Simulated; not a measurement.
The elements of this relaxed trial crystal are hidden behind letters.

```
lattice vectors (Å)
   4.1451    0.0000    0.0000
   0.0000    4.1451    0.0000
   0.0000    0.0000    4.1451
fractional positions
X 0.5000 0.0000 0.5000
X 0.0000 0.5000 0.5000
X 0.5000 0.5000 0.0000
Z 0.0000 0.0000 0.0000
```

All numbers below come from DFT PBE, scalar-relativistic, plane waves, PAW. Cutoff 420 eV, Γ-centred 12×12×12 mesh (4-atom cell), Gaussian smearing of 0.10 eV, no spin polarisation.

```
Space group                                 : Pm-3m (No. 221)
Conventional cell                           : a = 4.145 Å
Volume per atom                             : 17.81 Å³
Density                                     : 6.41 g/cm³
Formation energy                            : +0.14 eV/atom
Gap on the 12×12×12 mesh of the 4-atom cell : 0 eV (a metal)
```

Energies are uncorrected and count from the elements' standard states at the same level.

**Question.** X is a d-block element of period 4 and Z is a p-block element of period 4. Which elements are they?

**Answer.** X = Zn, Z = Se, so the formula is Zn3Se. Density times volume gives a mean mass of 6.41 × 17.81/1.6605 = 68.8 u per atom, and this set has 68.8 u. Among the elements that the hints allow, noble gases aside, only these give it. Zn has 4 Se at 2.93 Å and 8 Zn at 2.93 Å; around Se lie 12 Zn at 2.93 Å.

Symmetry constrained the relaxation, so the result can be a saddle point. Another cell of Zn3Se relaxed alike, in P6_3/mmc, lies 97 meV/atom lower, so this cell isn't the stable form at this level.

Wall time of the runs, where recorded: PBE single point (4 atoms), 1.7 s; PBE cell relaxation (2 runs, 4 to 8 atoms), 50 s to 3.3 min each. They ran on one thread of Arm Neoverse V2. Launch command: `dft run input.yaml --threads 1 --pin off --max-ram 2560MiB --backend cpu --events-out ev --progress --plain --runs-dir out`. The times give a sense of scale, and aren't a controlled comparison. The hosts were shared with other jobs. The program was a development build.
